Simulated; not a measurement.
**Piezoelectric tensor of PrCl$_{3}$**

Level of theory: DFT PBE, scalar-relativistic, plane waves, PAW, and for the lanthanide a 4f-in-core norm-conserving potential. Plane waves to 660 eV; Γ-centred k mesh 6×6×6; fixed occupations. No spin polarisation.

The cell, relaxed at this level:
```yaml
crystal:
  lattice:
    - [3.30395, 1.90754, 3.52175]
    - [-3.30395, 1.90754, 3.52175]
    - [0.00000, -3.81507, 3.52175]
  atoms:
    - { symbol: Pr, position: [0.00000, 0.00000, 0.00000] }
    - { symbol: Cl, position: [0.50000, 0.15345, 0.84655] }
    - { symbol: Cl, position: [0.84655, 0.50000, 0.15345] }
    - { symbol: Cl, position: [0.15345, 0.84655, 0.50000] }
```

It was reached by relaxing an invented guess, and it needn't be the stable form of this composition.

Question: Give the relaxed-ion proper piezoelectric stress tensor e_iJ (C/m², Voigt columns xx yy zz yz xz xy).

Answer:
```
x   -0.193  0.193  0.000 -0.251  0.000  0.000
y    0.000  0.000  0.000  0.000  0.251  0.193
z    0.000  0.000  0.000  0.000  0.000  0.000
```
Signs follow the orientation of the cell as given.

Question: With the elastic constants (GPa, Voigt order)
```
15.9  2.9  8.0  4.1  0.0  0.0
 2.9 15.9  8.0 -4.1  0.0  0.0
 8.0  8.0 59.9  0.0  0.0  0.0
 4.1 -4.1  0.0 11.4  0.0  0.0
 0.0  0.0  0.0  0.0 11.4  4.1
 0.0  0.0  0.0  0.0  4.1  6.5
```
find the strain coefficients d = e·C⁻¹ (pC/N).

Answer:
```
x   -10.1  10.1   0.0 -14.8   0.0   0.0
y     0.0   0.0   0.0   0.0  14.8  20.3
z     0.0   0.0   0.0   0.0   0.0   0.0
```

The lanthanide is trivalent by construction, without f bands, f moments or other valences.

Timing: the PBE elastic-constant run behind this (4 atoms in its input) took 28 min of wall time on one thread of Intel Xeon at 2.5 GHz (Skylake/Cascade Lake), with a peak memory of 0.72 GiB. The command was `dft run input.yaml --threads 1 --pin off --max-ram 2560MiB --backend cpu --events-out ev --progress --plain --runs-dir out`. The host was shared, and the program was a development build.
